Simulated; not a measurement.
A relaxation of cell and atoms of Mg2ZnO3 placed in the structure of Cu2GeS3 (space group No. 44) with the program, at the level PBEsol. The starting cell was estimated from covalent radii.

```yaml
crystal:
  lattice:
    - [-1.52317586, 4.51701783, 2.14308546]
    - [1.52317586, -4.51701783, 2.14308546]
    - [1.52317586, 4.51701783, -2.14308546]
  atoms:
    - { symbol: Mg, position: [0.42682841, 0.26013273, 0.16669568] }
    - { symbol: Mg, position: [0.09343705, 0.26013273, 0.83330432] }
    - { symbol: Zn, position: [0.72944476, 0.22944476, 0.5] }
    - { symbol: O, position: [0.33632323, 0.00413912, 0.33218411] }
    - { symbol: O, position: [0.67195501, 0.00413912, 0.66781589] }
    - { symbol: O, position: [0.00100953, 0.00100953, 0.0] }
kpoints:
  mp_grid: { grid: [8, 8, 8] }
hamiltonian:
  xc: pbesol
scf:
  occupations: { method: fermi_dirac, width: 0.03 }
relax:
  f_tol: 0.01
  cell: {}
  max_steps: 120
```

The trajectory has 10 recorded frames, each with positions in Å and forces in eV/Å. The last, and any step after a large change of cell, is solved on a basis re-selected at its cell; pressure is positive in compression.

Step 1: energy 0.0 meV/atom from step 1, largest force component 1.908 eV/Å, pressure +36.33 GPa
```xyz
6
Lattice="-1.5232 4.5170 2.1431 1.5232 -4.5170 2.1431 1.5232 4.5170 -2.1431" Properties=species:S:1:pos:R:3:forces:R:3 pbc="T T T"
Mg    0.0000    1.5059    1.1150    0.0000   -0.2264   -0.4075
Mg    1.5232    3.0111   -1.0281    0.0000    0.2264   -0.4075
Zn    0.0000    4.5170    0.9834    0.0000    0.0000    1.9081
O     0.0000    3.0010    0.0177    0.0000   -1.0743   -0.5785
O     0.0000    6.0331    0.0177    0.0000    1.0743   -0.5785
O     0.0000    0.0000    0.0043    0.0000    0.0000    0.0640
```

Step 2: energy -131.4 meV/atom from step 1, largest force component 1.154 eV/Å, pressure +18.02 GPa
```xyz
6
Lattice="-1.5585 4.6494 2.1914 1.5585 -4.6494 2.1914 1.5585 4.6494 -2.1914" Properties=species:S:1:pos:R:3:forces:R:3 pbc="T T T"
Mg    0.0000    1.5507    1.1293    0.0000   -0.1552   -0.2493
Mg    1.5585    3.0987   -1.0621    0.0000    0.1552   -0.2493
Zn    0.0000    4.6494    1.0249    0.0000    0.0000    1.1540
O     0.0000    3.0861    0.0125    0.0000   -0.4723   -0.2465
O     0.0000    6.2127    0.0125    0.0000    0.4723   -0.2465
O     0.0000    0.0000    0.0180    0.0000    0.0000   -0.1624
```

Step 3: energy -185.1 meV/atom from step 1, largest force component 0.136 eV/Å, pressure -3.51 GPa
```xyz
6
Lattice="-1.6078 4.8689 2.2906 1.6078 -4.8689 2.2906 1.6078 4.8689 -2.2906" Properties=species:S:1:pos:R:3:forces:R:3 pbc="T T T"
Mg    0.0000    1.6121    1.1454    0.0000    0.0716    0.1311
Mg    1.6078    3.2568   -1.1452    0.0000   -0.0716    0.1311
Zn    0.0000    4.8689    1.1455    0.0000    0.0000   -0.1250
O     0.0000    3.2481    0.0184    0.0000   -0.1199   -0.1358
O     0.0000    6.4897    0.0184    0.0000    0.1199   -0.1358
O     0.0000    0.0000    0.0040    0.0000    0.0000    0.1347
```

Task: How does the relaxation go on, and where does it end?

Result:
Step 4: energy -190.6 meV/atom from step 1, largest force component 0.120 eV/Å, pressure +0.35 GPa
```xyz
6
Lattice="-1.6164 4.7828 2.2583 1.6164 -4.7828 2.2583 1.6164 4.7828 -2.2583" Properties=species:S:1:pos:R:3:forces:R:3 pbc="T T T"
Mg    0.0000    1.5901    1.1539    0.0000    0.0234   -0.0847
Mg    1.6164    3.1928   -1.1043    0.0000   -0.0234   -0.0847
Zn    0.0000    4.7828    1.1316    0.0000    0.0000   -0.0444
O     0.0000    3.1735   -0.0089    0.0000    0.0561    0.1197
O     0.0000    6.3921   -0.0089    0.0000   -0.0561    0.1197
O     0.0000    0.0000    0.0063    0.0000    0.0000   -0.0256
```

Step 5: energy -191.0 meV/atom from step 1, largest force component 0.030 eV/Å, pressure +0.08 GPa
```xyz
6
Lattice="-1.6100 4.8058 2.2612 1.6100 -4.8058 2.2612 1.6100 4.8058 -2.2612" Properties=species:S:1:pos:R:3:forces:R:3 pbc="T T T"
Mg    0.0000    1.6000    1.1458    0.0000   -0.0298    0.0053
Mg    1.6100    3.2059   -1.1154    0.0000    0.0298    0.0053
Zn    0.0000    4.8058    1.1281    0.0000    0.0000   -0.0153
O     0.0000    3.1938    0.0018    0.0000    0.0025    0.0003
O     0.0000    6.4179    0.0018    0.0000   -0.0025    0.0003
O     0.0000    0.0000    0.0091    0.0000    0.0000    0.0042
```

Step 6: energy -191.0 meV/atom from step 1, largest force component 0.005 eV/Å, pressure 0.00 GPa
```xyz
6
Lattice="-1.6104 4.8081 2.2607 1.6104 -4.8081 2.2607 1.6104 4.8081 -2.2607" Properties=species:S:1:pos:R:3:forces:R:3 pbc="T T T"
Mg    0.0000    1.5982    1.1464    0.0000    0.0004   -0.0029
Mg    1.6104    3.2099   -1.1143    0.0000   -0.0004   -0.0029
Zn    0.0000    4.8081    1.1256    0.0000    0.0000    0.0009
O     0.0000    3.1943    0.0026    0.0000    0.0050    0.0008
O     0.0000    6.4219    0.0026    0.0000   -0.0050    0.0008
O     0.0000    0.0000    0.0082    0.0000    0.0000    0.0034
```

Step 7: energy -209.4 meV/atom from step 1, largest force component 0.016 eV/Å, pressure +2.18 GPa
```xyz
6
Lattice="-1.6104 4.8081 2.2607 1.6104 -4.8081 2.2607 1.6104 4.8081 -2.2607" Properties=species:S:1:pos:R:3:forces:R:3 pbc="T T T"
Mg    0.0000    1.5982    1.1464    0.0000    0.0006   -0.0030
Mg    1.6104    3.2099   -1.1143    0.0000   -0.0006   -0.0030
Zn    0.0000    4.8081    1.1256    0.0000    0.0000    0.0024
O     0.0000    3.1943    0.0026    0.0000   -0.0041   -0.0060
O     0.0000    6.4219    0.0026    0.0000    0.0041   -0.0060
O     0.0000    0.0000    0.0082    0.0000    0.0000    0.0156
```

Step 8: energy -210.0 meV/atom from step 1, largest force component 0.003 eV/Å, pressure +0.28 GPa
```xyz
6
Lattice="-1.6188 4.8366 2.2677 1.6188 -4.8366 2.2677 1.6188 4.8366 -2.2677" Properties=species:S:1:pos:R:3:forces:R:3 pbc="T T T"
Mg    0.0000    1.6077    1.1494    0.0000   -0.0025    0.0004
Mg    1.6188    3.2289   -1.1183    0.0000    0.0025    0.0004
Zn    0.0000    4.8366    1.1286    0.0000    0.0000    0.0033
O     0.0000    3.2139    0.0031    0.0000    0.0014   -0.0014
O     0.0000    6.4594    0.0031    0.0000   -0.0014   -0.0014
O     0.0000    0.0000    0.0088    0.0000    0.0000   -0.0016
```

Step 9: energy -209.9 meV/atom from step 1, largest force component 0.002 eV/Å, pressure -0.01 GPa
```xyz
6
Lattice="-1.6199 4.8417 2.2689 1.6199 -4.8417 2.2689 1.6199 4.8417 -2.2689" Properties=species:S:1:pos:R:3:forces:R:3 pbc="T T T"
Mg    0.0000    1.6093    1.1499    0.0000   -0.0012   -0.0002
Mg    1.6199    3.2324   -1.1191    0.0000    0.0012   -0.0002
Zn    0.0000    4.8417    1.1293    0.0000    0.0000    0.0002
O     0.0000    3.2174    0.0032    0.0000    0.0017    0.0011
O     0.0000    6.4660    0.0032    0.0000   -0.0017    0.0011
O     0.0000    0.0000    0.0089    0.0000    0.0000   -0.0021
```

Step 10: energy -210.7 meV/atom from step 1, largest force component 0.002 eV/Å, pressure +0.01 GPa
```xyz
6
Lattice="-1.6199 4.8417 2.2689 1.6199 -4.8417 2.2689 1.6199 4.8417 -2.2689" Properties=species:S:1:pos:R:3:forces:R:3 pbc="T T T"
Mg    0.0000    1.6093    1.1499    0.0000   -0.0012   -0.0002
Mg    1.6199    3.2324   -1.1191    0.0000    0.0012   -0.0002
Zn    0.0000    4.8417    1.1293    0.0000    0.0000    0.0003
O     0.0000    3.2174    0.0032    0.0000    0.0015    0.0010
O     0.0000    6.4660    0.0032    0.0000   -0.0015    0.0010
O     0.0000    0.0000    0.0089    0.0000    0.0000   -0.0020
```

The walk took 8 steps and changed the volume by +20.7 %. The last SCF, on a fresh basis, lies 211 meV an atom below the first. Final cell: space group Imm2 (No. 44), orthorhombic; conventional cell a = 3.240 Å, b = 9.683 Å, c = 4.538 Å, 11.86 Å³ an atom. Around Mg lie 4 O at 1.97–1.98 Å; around Zn lie 4 O at 1.98–1.99 Å; around O lie 3 Mg at 1.97–1.98 Å and 1 Zn at 1.98 Å; around O lie 2 Mg at 1.97 Å and 2 Zn at 1.99 Å.

Run as `dft run input.yaml --threads 2 --pin off --max-ram 2211MiB --backend cpu --events-out ev --progress --plain --runs-dir out`. It took 69 s on 2 threads of Arm Neoverse V2, with other jobs on the host; peak host memory 0.46 GiB.

Values at 0 K without nuclear motion; spin polarisation is off, and the phase may be a hypothetical one.
